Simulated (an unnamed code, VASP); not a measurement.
# TiC2: VASP beside the unnamed code

The input INCAR:

```
SYSTEM = TiC2
  ALGO = Normal
  EDIFF = 1E-7
  ENCUT = 520
  GGA = PE
  ISIF = 2
  ISMEAR = -1
  LASPH = .TRUE.
  LCHARG = .FALSE.
  LREAL = .FALSE.
  LWAVE = .FALSE.
  NBANDS = 17
  NELM = 80
  PREC = Accurate
  SIGMA = 0.1
```

Contents of KPOINTS:

```
k-points
0
G
  6 6 6
  0 0 0
```

Contents of POSCAR:

```
TiC2
1.0
    0.0000000000      2.4055580000      2.4055580000
    2.4055580000      0.0000000000      2.4055580000
    2.4055580000      2.4055580000      0.0000000000
Ti C
1 2
Direct
    0.0000000000      0.0000000000      0.0000000000
    0.2500000000      0.2500000000      0.2500000000
    0.7500000000      0.7500000000      0.7500000000
```

Input for the unnamed code:

```yaml
crystal:
  lattice:
    - [0.0, 2.405558, 2.405558]
    - [2.405558, 0.0, 2.405558]
    - [2.405558, 2.405558, 0.0]
  atoms:
    - { symbol: Ti, position: [0.0, 0.0, 0.0] }
    - { symbol: C, position: [0.25, 0.25, 0.25] }
    - { symbol: C, position: [0.75, 0.75, 0.75] }
  symmetry: { tolerance: 0.0003 }
kpoints:
  mp_grid: { grid: [6, 6, 6], shift: [0, 0, 0] }
magnetization:
  spin_polarized: false
scf:
  occupations: { method: fermi_dirac }
hamiltonian:
  pseudopotentials: { kind: paw }
  xc: pbe
basis:
  ecutwfc: 420
output:
  forces: true
  stress: true
  eigenvalues: true
```

The cell was built by a generator and needn't be a form met in nature.

Alike in both runs: task single point; functional PBE; k mesh 6 × 6 × 6; no spin polarisation.

|  | VASP | unnamed code |
| --- | --- | --- |
| version | VASP 6.6.1 | unnamed code |
| potentials or method | VASP PAW PBE potentials, release 64 (Ti_sv, C) | PAW plane waves |
| plane-wave cutoff (eV) | 520 | 420 |
| occupations | fermi-dirac, width 0.1 eV | fermi-dirac |
| valence electrons in the cell | 20 | 20 |

|  | VASP | unnamed code | unnamed code less VASP |
| --- | --- | --- | --- |
| gap on the k mesh at the Fermi level (eV) | none | none | - |
| pressure (GPa) | 26.4 | 26.4 | -0.01 |

A gap of «none» marks a metal or a gap that the smearing closes.

Caveats: the k mesh is coarse (spacing up to 0.38 Å⁻¹), so the values aren't converged; so large a pressure means that the cell lies far from this level's equilibrium, or that cutoff or potentials fall short (VASP).

How long it took:

|  | VASP | unnamed code |
| --- | --- | --- |
| wall time | not given | 0.59 s |
| run on | 1 core | 1 thread |
| processor | Intel Xeon 6975P-C (Granite Rapids) | Arm Neoverse V2 |
| launch command | `mpirun -np 1 vasp_std > vasp.out` | `dft run input.yaml --threads 1 --pin off --max-ram 2560MiB --backend cpu --events-out ev --progress --plain --runs-dir out` |

Each time is that of a single run on a shared host, so it is rough. A run may also have computed things that aren't shown. The unnamed code was a development build.
